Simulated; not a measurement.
# Calculated with an electronic-structure code: CePt2, settings compared

The command:

```bash
dft run input.yaml --threads 1 --pin off --max-ram 2560MiB --backend cpu --events-out ev --progress --plain --runs-dir out
```

Input:

```yaml
crystal:
  lattice:
    - [0.0, 3.897, 3.897]
    - [3.897, 0.0, 3.897]
    - [3.897, 3.897, 0.0]
  atoms:
    - { symbol: Ce, position: [0.0, 0.0, 0.0] }
    - { symbol: Ce, position: [0.25, 0.25, 0.25] }
    - { symbol: Pt, position: [0.625, 0.625, 0.625] }
    - { symbol: Pt, position: [0.125, 0.625, 0.625] }
    - { symbol: Pt, position: [0.625, 0.625, 0.125] }
    - { symbol: Pt, position: [0.625, 0.125, 0.625] }
  symmetry: { tolerance: 0.0003 }
kpoints:
  mp_grid: { grid: [4, 4, 4], shift: [0, 0, 0] }
magnetization:
  spin_polarized: false
scf:
  occupations: { method: fermi_dirac }
hamiltonian:
  pseudopotentials: { kind: paw }
  xc: r2scan
basis:
  ecutwfc: 500
output:
  forces: true
  stress: true
  eigenvalues: true
  write_density: true
  write_potential: true
  elf: true
  volumetric_format: npy
relax:
  max_steps: 40
  cell: {}
```

Origin of the cell: a known structure type with other elements, at an estimated volume, so it need not be a known compound.

The smearing width isn't typed, so it takes its default of 0.1 eV.

Output of this run (shortened):

```
SCF iter   1: F=—  HF=-63344.430103 eV  Δρ=2.11e-1  dr2=8.08e1  dr2_τ=2.85e0
SCF iter   2: F=—  HF=-63333.205095 eV  Δρ=6.53e-2  dr2=2.17e0  dr2_τ=3.26e0
SCF iter   3: F=—  HF=-63332.893620 eV  Δρ=3.50e-2  dr2=6.16e-1  dr2_τ=1.45e-1
SCF iter   4: F=—  HF=-63332.998350 eV  Δρ=1.26e-2  dr2=7.80e-2  dr2_τ=2.94e-2
SCF iter   5: F=—  HF=-63333.108914 eV  Δρ=3.48e-3  dr2=2.33e-2  dr2_τ=7.41e-4
[… 3 lines left out …]
SCF iter   9: F=—  HF=-63332.966786 eV  Δρ=2.45e-4  dr2=1.49e-4  dr2_τ=1.20e-5
SCF iter  10: F=—  HF=-63332.966391 eV  Δρ=1.44e-4  dr2=2.41e-5  dr2_τ=6.46e-6
SCF iter  11: F=—  HF=-63332.966281 eV  Δρ=6.05e-5  dr2=3.76e-6  dr2_τ=2.84e-7
SCF iter  12: F=—  HF=-63332.966267 eV  Δρ=1.90e-5  dr2=4.65e-7  dr2_τ=1.34e-8
SCF iter  13: F=-63332.966266 eV  HF=-63332.966266 eV  Δρ=6.25e-6  dr2=4.68e-8  dr2_τ=2.84e-10
relax step   1: F+E_penalty+E_count = -63332.966266 eV  Δ(F+E_penalty+E_count) = +0.000e0 eV  max|allowed force component| = 2.005e-17 eV/Å  Δτ_max = 0.0000 Å  P = -4.596 GPa  Ω = 118.364 Å³ […]
relax step   2: F+E_penalty+E_count = -63332.814759 eV  Δ(F+E_penalty+E_count) = +1.515e-1 eV  max|allowed force component| = 2.082e-16 eV/Å  Δτ_max = 0.0000 Å  P = +11.034 GPa  Ω = 108.640 Å³ […]
relax step   3: F+E_penalty+E_count = -63333.017089 eV  Δ(F+E_penalty+E_count) = -5.082e-2 eV  max|allowed force component| = 1.989e-16 eV/Å  Δτ_max = 0.0000 Å  P = -0.548 GPa  Ω = 115.329 Å³ […]
relax step   4: F+E_penalty+E_count = -63333.017864 eV  Δ(F+E_penalty+E_count) = -7.753e-4 eV  max|allowed force component| = 1.927e-16 eV/Å  Δτ_max = 0.0000 Å  P = -0.007 GPa  Ω = 114.958 Å³ […]
relax step   5: F+E_penalty+E_count = -63333.016713 eV  Δ(F+E_penalty+E_count) = +1.151e-3 eV  max|allowed force component| = 2.205e-16 eV/Å  Δτ_max = 0.0000 Å  P = -0.014 GPa  Ω = 114.958 Å³  stress off target by 1.40e-2 GPa […]
SCF 6 converged in 8 iterations: F = -63333.016713 eV  dr2 = 8.01e-12
basis re-selected at this cell: Δ(F+E_penalty+E_count) = +1.151e-3 eV, ΔP = -0.007 GPa vs the last step (what re-selecting the basis moved, of the pressure what is left beyond the Pulay corre […]
SCF converged after 8 iterations
Free energy (F): -63333.016713 eV
Harris-Foulkes:  -63333.016713 eV  (|F-HF|=2.91e-11)
Internal energy: -63332.609560 eV  (E = F + TS)
E sigma→0 (E₀):  -63332.813137 eV
Entropy (-TS):   -0.407153 eV (-67.859 meV/atom)
Fermi energy:    20.087434 eV
--- Per-component energies (eV) ---
  E_band       = -735.583401
  E_kinetic    = 3300.784322
  E_local      = -8544.113635  (includes V_loc(G=0)·N_el)
  E_nonlocal   = 710.197148
  E_hartree    = 3347.028236
  E_xc         = -1446.008946
  E_vxc        = -1916.903730  (∫ρ·V_xc dr)
  E_paw        = -48909.055464  (= ΣΔE_a)
  E_vpaw       = -1096.935689  (= ΣTr[D̂ρ^β])
  E_aug_tail   = 0.000617  (compensation charges beyond the density's cutoff)
  E_vtau       = 117.330866  (kinetic-family band-sum trace: ∫τ·v_τ [+ j·A + Jᵃ·Aᵃ] dr)
  E_ewald      = -11790.680614
  E_core_change = -0.761225  (= ΣΔE_core)
  E_smearing   = -0.407153  (= −TS)
  Σ components = -63333.016713   (vs F -63333.016713, Δ=0.00e0)
--- Forces (eV/Å), atoms counted from 1 ---
  atom   1  Ce     0.000000     0.000000     0.000000
  atom   2  Ce    -0.000000    -0.000000    -0.000000
  atom   3  Pt     0.000000     0.000000    -0.000000
  atom   4  Pt    -0.000000    -0.000000    -0.000000
  atom   5  Pt    -0.000000     0.000000     0.000000
  atom   6  Pt    -0.000000     0.000000     0.000000
  max |Σ_I F_I| component: 6.48e-17 eV/Å
--- Stress (GPa, compression-positive) ---
       -0.014011       0.000000       0.000000
        0.000000      -0.014011       0.000000
        0.000000       0.000000      -0.014011
  P = ⅓ Tr σ = -0.0140 GPa (-0.140 kbar)
--- Relaxed structure (4 steps of the walk, 3 accepted, 1 SCFs on fresh bases) ---
  F+E_penalty+E_count = -63333.016713 eV   max|allowed force component| = 2.205e-16 eV/Å   (the final SCF, on the basis selected at the relaxed cell)
  cell:  # Å, volume = 114.9580 Å³
    - [0.0, 3.859251, 3.859251]
    - [3.859251, 0.0, 3.859251]
    - [3.859251, 3.859251, 0.0]
  atoms:
    - { symbol: Ce, position: [0.0, 0.0, 0.0] }
    - { symbol: Ce, position: [0.25, 0.25, 0.25] }
    - { symbol: Pt, position: [0.625000, 0.625000, 0.625000] }
    - { symbol: Pt, position: [0.125000, 0.625000, 0.625] }
    - { symbol: Pt, position: [0.625000, 0.625000, 0.125000] }
    - { symbol: Pt, position: [0.625000, 0.125000, 0.625] }
```

The same input was run again with these changes:

1. `scf.initial_density.chi_scale` default → 0.1
2. `hamiltonian.hubbard` default → { sites: [{ species: Ce, l: f, u_eff: 8.0 }], double_counting: fll }
3. `scf.mixing` default → { algorithm: broyden, beta: 1.0, ndim: 1, preconditioner: none }; `scf.max_iter` default → 75

```
 run        end  SCF iterations  volume (Å³/atom)  max force component (eV/Å)  moment (μB)  ΔE(σ→0) (meV/atom)
base  converged              55             19.16                       0.000            –                   0
   1  converged              55             19.16                       0.000            –                0.00
   2  converged              65             19.21                       0.000            –                   –
   3  converged             220             19.16                       0.000            –                0.00
```

Energies are compared only where functional, datasets, charge and starting cell are the same.

Caveats of the base run: f shells without a U or exact exchange are poorly placed; no spin polarisation, so a magnetic state may lie lower; no spin-orbit coupling, though heavy elements are present; the k mesh is coarse if the cell is a metal; the relaxation held the start's symmetry, so the end may be a saddle point.

Run 3: the program can leave such a cell on a higher state.

Time of the base run: 32 s on 1 thread of AMD EPYC 9R45 96-Core Processor (Zen 5), on a shared host, peak memory 0.9 GiB, from the program's own first density.
